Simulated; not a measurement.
Method: DFT PBE, scalar-relativistic, plane waves, PAW. All cells share a 420 eV cutoff and Γ-centred k meshes spaced about 0.3 Å⁻¹ or finer (0.25 for metals, 2π included). No spin polarisation.

These are static total energies at zero pressure.

Two forms of Zr2Zn3N2 were relaxed alike.

A.

```
Zr Zn N
1.0
    -1.61749    1.61749    9.18554
     1.61749   -1.61749    9.18554
     1.61749    1.61749   -9.18554
Zr Zn N
2 3 2
Cartesian
  0.0000 0.0000 3.4021
  0.0000 0.0000 14.9690
  0.0000 0.0000 7.8256
  0.0000 0.0000 10.5455
  0.0000 0.0000 0.0000
  0.0000 0.0000 5.6042
  0.0000 0.0000 12.7669
```

B.

```
Zr Zn N
1.0
     3.20716    0.00000    0.00000
    -1.60358    2.77748    0.00000
     0.00000    0.00000   11.42953
Zr Zn N
2 3 2
Direct
  0.33333 0.66667 0.23475
  0.00000 0.00000 0.00569
  0.66667 0.33333 0.45730
  0.33333 0.66667 0.80749
  0.00000 0.00000 0.63482
  0.00000 0.00000 0.34541
  0.66667 0.33333 0.11954
```

Question: Which form is favoured at zero pressure, and by what margin per atom?

Answer: A is lower, by 77 meV/atom. A has space group I4/mmm (No. 139), 13.7 Å³/atom and no gap on its mesh; B has space group P3m1 (No. 156), 14.5 Å³/atom and no gap. Counting Zn or Zr atoms around N (for each partner element, those within 1.25 times its shortest distance or 1.15 times the sum of covalent radii, where it is the nearest in units of that sum or under 1.3; a plus sign parts groups by distance over the sum of covalent radii; a slash parts the counts of unlike sites), A has N 5+1 and B has N 3+3/6. The denser one is the lower, and pressure would at first widen the difference. Both come from trial cells of a structure search.

Trial moments fell under 0.15 μB along the way in I4/mmm and P3m1; another start might hold them. With atoms moved at random, A and B came back.

Wall times, where recorded: PBE single point (2 runs, 7 atoms), 13 to 28 s each on one thread; PBE cell relaxation (2 runs, 7 atoms), 89 s to 7.5 min each on one thread; PBE phonon run, 26 min on 3 threads. They ran on Intel Xeon 6975P-C (Granite Rapids). Launch command of the longest: `dft run input.yaml --threads 3 --pin off --max-ram 7680MiB --backend cpu --events-out ev --progress --plain --runs-dir out`. This isn't a like-for-like benchmark. The hosts were shared, so the times are rough. The program was a development build.
